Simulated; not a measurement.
# Hf started on a Ba site in cubic perovskite BaZrO3, 40 atoms, charge 0

All numbers come from an electronic-structure code (PAW, plane waves, no spin–orbit coupling) at the single k point (¼, ¼, ¼) without its symmetry partners. The atoms were relaxed with PBEsol in a fixed cell; other functionals are single points on those atoms unless said otherwise. The valence top and gap of the host come from its small cell on a dense mesh, with the band extrema sought between the mesh points, lined up by the mean potential, PBEsol gap 3.17 eV, HSE06 gap 4.74 eV.

Cell: a = 8.362 Å, b = 8.362 Å, c = 8.362 Å, α = 90.00°, β = 90.00°, γ = 90.00°.

Nearest atoms after relaxation, from the placed atom (for vacancies from the middle of the vacant sites): O at 2.08 Å, O at 2.14 Å, O at 2.14 Å, O at 2.17 Å, O at 2.17 Å, Zr at 2.76 Å, Zr at 2.95 Å, O at 3.45 Å.

Chemical potentials μ are those of reference phases of the elements at zero temperature by the same functional (the usual solids, diamond for C, grey Sn, and the molecules H2, N2, O2, F2, Cl2, Br2 and S8).

| functional | E(defect) − E(host) − Σ nμ + q·E_VBM (eV) | monopole (eV) | alignment (eV) | formation energy at E_F = VBM (eV) | moment (μB) | wall time, shared host |
| --- | --- | --- | --- | --- | --- | --- |
| PBEsol | 4.27 | 0.00 | 0.00 | 4.27 | 0 (no spin) | 11 s on NVIDIA GB200 (relaxation) |
| HSE06 | 4.71 | 0.00 | 0.00 | 4.71 | 0 (no spin) | 10 s on NVIDIA GB200 |

HSE06 one-electron levels near the gap (the ten most localised at most), from the host's valence top:

```
level (eV)  spin  filling  atoms sharing it  element of the atom with most weight
     -0.29  both     2.00              13.9                                spread
      4.36  both     2.00               7.5                                    Hf
```

The charge may sit partly in a band of the host, at the cell's one k point and not at the band edge; then the formation energy is too high and the charge correction doesn't apply as it stands.

The runs had no spin polarisation though PBEsol leaves holes or close levels at the Fermi level; a state of higher spin may be lower.

All elements are taken at their own reference at once; growth conditions shift these energies, within the limits that competing phases set.

The ideal cubic host may itself distort, and that gain is in these energies.

One k point and a cell of this size can leave errors of several tenths of an eV in such numbers.
